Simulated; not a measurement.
Input

```yaml
crystal:
  lattice:
    - [0.0, 2.3583999623, 2.3583999623]
    - [2.3583999623, 0.0, 2.3583999623]
    - [2.3583999623, 2.3583999623, 0.0]
  atoms:
    - { symbol: Sn, position: [0.0, 0.0, 0.0] }
hamiltonian:
  xc: r2scan
  pseudopotentials:
    kind: paw
    paw:
      Sn: "pseudopotentials/Sn.paw"
basis:
  ecutwfc: 500
  fft_grid_basis: typed
kpoints:
  mp_grid: { grid: [13, 13, 13], shift: [0, 0, 0] }
magnetization:
  spin_polarized: false
scf:
  occupations: { method: fermi_dirac, width: 0.1 }
  lower_state_search: "off"
output:
  stress: true
```

and its output:

```
Engine: dft, x86_64-unknown-linux-gnu
Pseudopotentials: kind: paw
Pseudopotential: Sn, paw, valence charge 14, recommended cutoff 500 eV (meta_gga) 
Functional definition: r2SCAN
  parameter k0 = 0.174
  parameter k1 = 0.065
  parameter a1 = 4.9479
  exchange = r2scan_x(k0 = k0, k1 = k1, a1 = a1)
  correlation = r2scan_c
Crystal: 1 atoms, lattice volume = 26.235 Å³
Basis set: ecut = 500 eV, 645 PW (Γ), exchange–correlation on 100×100×100 points (64 copies of the dense FFT grid, shifted against one another)
Bands: 11, of which v1, the nominal top of the filled ones, is band 7 counted from 1 (6 counted from 0)
Symmetry: 48 space group operations
Space group: Fm-3m (ITA 225), of the structure as read, at distance tolerance 3.0e-5 Å
k-points: 84 of 2197
Non-local potential: Sn, projectors of the file, l = 0: 2, l = 1: 2, l = 2: 2, l = 3: 2
PAW form: soft (Blöchl's): semilocal exchange-correlation on the pseudo side does not see the compensation charge
PAW frozen core: Sn, regenerated for the run's functional (the file was generated under x = pbe(κ = 0.804, μ = 0.2195149727645171), c = pbe(β = 0.06672455060314922))
PAW one-centre angular grid: Sn, 590 points (default); XC on 249 of its mesh's 2787 points in the sphere
Initial density: superposition of atomic densities (neutral atoms: chi_scale 0, normalization atom), corrected by the library's trained network
Initial wavefunctions: pseudopotential atomic-orbital guess
Functional: x = r2scan, c = r2scan; τ floored in thin density (d = 2e-4 eV/Å³)
SCF iter   1: F=-6038.393672 eV  HF=-6038.387528 eV  |F-HF|=6.14e-3  |Δ(HF+E_count)|=         —  Δρ=4.99e-3  dr2=3.09e-3  dr2_τ=2.62e-4  ethr=1.77e-3  ⟨swp⟩=5.0  Hψ=5530  notcnv=0
SCF iter   2: F=-6038.394967 eV  HF=-6038.394451 eV  |F-HF|=5.16e-4  |Δ(HF+E_count)|=   6.92e-3  Δρ=2.35e-3  dr2=8.80e-4  dr2_τ=2.13e-5  ethr=2.21e-5  ⟨swp⟩=2.0  Hψ=2499  notcnv=0  defer=11
SCF iter   3: F=-6038.395166 eV  HF=-6038.395126 eV  |F-HF|=4.01e-5  |Δ(HF+E_count)|=   6.75e-4  Δρ=6.31e-4  dr2=7.52e-5  dr2_τ=2.24e-6  ethr=6.29e-6  ⟨swp⟩=2.0  Hψ=1075  notcnv=0  defer=11
SCF iter   4: F=-6038.395185 eV  HF=-6038.395184 eV  |F-HF|=6.98e-7  |Δ(HF+E_count)|=   5.79e-5  Δρ=6.72e-5  dr2=6.67e-7  dr2_τ=1.22e-8  ethr=5.37e-7  ⟨swp⟩=3.0  Hψ=1492  notcnv=0  defer=11
iter 5 did not close the SCF: its close was put off for the readings that it lacked (scf_convergence_deferred on its scf_iter line)
SCF iter   5: F=-6038.395185 eV  HF=-6038.395185 eV  |F-HF|=5.90e-8  |Δ(HF+E_count)|=   9.11e-7  Δρ=1.17e-5  dr2=5.19e-8  dr2_τ=8.86e-10  ethr=4.77e-9  ⟨swp⟩=2.1  Hψ=1473  notcnv=0  defer=11
SCF iter   6: F=-6038.395185 eV  HF=-6038.395185 eV  |F-HF|=3.11e-9  |Δ(HF+E_count)|=   7.12e-8  Δρ=2.51e-6  dr2=2.02e-9  dr2_τ=8.30e-11  ethr=3.70e-10  ⟨swp⟩=2.9  Hψ=3057  notcnv=0
SCF 1 converged in 6 iterations: F = -6038.395185 eV  dr2 = 2.02e-9
SCF converged after 6 iterations
Free energy (F): -6038.395185 eV
Harris-Foulkes:  -6038.395185 eV  (|F-HF|=3.11e-9)
Internal energy: -6038.378590 eV  (E = F + TS)
E sigma→0 (E₀):  -6038.386888 eV
Entropy (-TS):   -0.016595 eV (-16.595 meV/atom)
Fermi energy:    11.460292 eV
--- Per-component energies (eV) ---
  E_band       = -82.957262
  E_kinetic    = 186.161246
  E_local      = -798.905595  (includes V_loc(G=0)·N_el)
  E_nonlocal   = -33.146827
  E_hartree    = 511.287592
  E_xc         = -375.311166
  E_vxc        = -105.409342  (∫ρ·V_xc dr)
  E_paw        = -4157.506875  (= ΣΔE_a)
  E_vpaw       = -361.025936  (= ΣTr[D̂ρ^β])
  E_aug_tail   = -0.000000  (compensation charges beyond the density's cutoff)
  E_vtau       = 6.794039  (kinetic-family band-sum trace: ∫τ·v_τ [+ j·A + Jᵃ·Aᵃ] dr)
  E_ewald      = -1371.692285
  E_core_change = 0.735320  (= ΣΔE_core)
  E_smearing   = -0.016595  (= −TS)
  E_closure    = -0.000000  (closes the sum)
  Σ components = -6038.395185   (vs F -6038.395185, Δ=0.00e0)
--- Stress (GPa, compression-positive) ---
        2.174419       0.000000      -0.000000
        0.000000       2.174419       0.000000
       -0.000000       0.000000       2.174419
  P = ⅓ Tr σ = 2.1744 GPa (21.744 kbar)
```

Command:

```sh
dft run input.yaml --threads 1 --pin off --max-ram 3584MiB --backend cpu --events-out ev --progress --plain --runs-dir out
```

On 1 thread of Intel(R) Xeon(R) Platinum 8259CL CPU @ 2.50GHz (Skylake/Cascade Lake) (shared host) this took about 5 s of wall time and 5 s of CPU time.
